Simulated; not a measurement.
Nb: energy above lowest point and pressure against volume per atom

Results calculated with a development build, not measured. Equation of state of a cubic crystal from periodic Kohn-Sham density functional theory without spin; pressure of the converged LAPW basis.

Cell of the first row (space group Im-3m, No. 229):
```
cell vectors (Å)
  -1.6095     1.6095     1.6095
   1.6095    -1.6095     1.6095
   1.6095     1.6095    -1.6095
atoms (fractions of the cell vectors)
Nb  0.00000  0.00000  0.00000
```

Settings of every row: formula Nb; structure type bcc; functional r2SCAN; spin treatment none; k mesh 14x14x14; occupation method fermi-dirac; occupation width 0.1 eV; datasets all-electron LAPW; dirac inner shells no; nucleus point.

Limits: modest k-mesh, values are not fully converged in k.

```
row  volume per atom (Å³)  energy above lowest point (meV/atom)  pressure (GPa)
  1                16.679                                 63.44          15.835
  2                17.223                                     ?               ?
  3                17.767                                  1.23           3.047
  4                18.311                                     0          -2.207
  5                18.855                                  15.5          -6.819
```

Question: what energy above lowest point and pressure should row 2 give?

Worked fit of energy above lowest point. Take u = (V_r/V)^(2/3) − 1 with V_r = 18.039 Å³ an atom, which is twice the finite (Eulerian) strain; such expansions in the strain, on which the Birch-Murnaghan equation of state is built, carry the rest volume and the bulk modulus. The shown rows have u = 0.05365, 0.01018, -0.00993, -0.02906. Least squares give energy above lowest point = −1.572 + 45.8 × u + 21737.5 × u² meV/atom; a straight line predicts inner rows, each left out in turn, worse (root mean square 23 against 0.24 meV/atom). The rows lie off it by -0.01, 0.08, -0.12, 0.05 (root mean square 0.076 meV/atom). Its lowest point lies at u = -0.0011, or V = 18.07 Å³ an atom, and the curvature there gives the bulk modulus at fixed shape and fractions, B = (4/9)(1 + u)² E″(u)/V = 171 GPa. The withheld row has u = 0.03134, so the fit gives −1.572 + 45.8 × (0.03134) + 21737.5 × (0.03134)² = 21.21 meV/atom.

The calculation gave 21.5 meV/atom. The fit lies 0.29 meV/atom (1.3 % of the value, 0.46 % of the column's range) below it; its largest miss of a shown row is 0.12 meV/atom.

Worked fit of pressure. Take u = (V_r/V)^(2/3) − 1 with V_r = 18.039 Å³ an atom, which is twice the finite (Eulerian) strain; such expansions in the strain, on which the Birch-Murnaghan equation of state is built, carry the rest volume and the bulk modulus. The shown rows have u = 0.05365, 0.01018, -0.00993, -0.02906. Least squares give pressure = 0.335 + 261.187 × u + 516.69 × u² GPa; a straight line predicts inner rows, each left out in turn, worse (root mean square 0.54 against 0.0013 GPa). The rows lie off it by 0.000, 0.000, 0.001, 0.000. The pressure vanishes at u = -0.0013, or V = 18.07 Å³ an atom, and there the bulk modulus at fixed shape and fractions is B = −V dP/dV = (2/3)(1 + u) dP/du = 173 GPa. The withheld row has u = 0.03134, so the fit gives 0.335 + 261.187 × (0.03134) + 516.69 × (0.03134)² = 9.028 GPa.

The calculation gave 9.024 GPa. The fit lies 0.004 GPa (0.018 % of the column's range) above it; its largest miss of a shown row is 0.001 GPa.
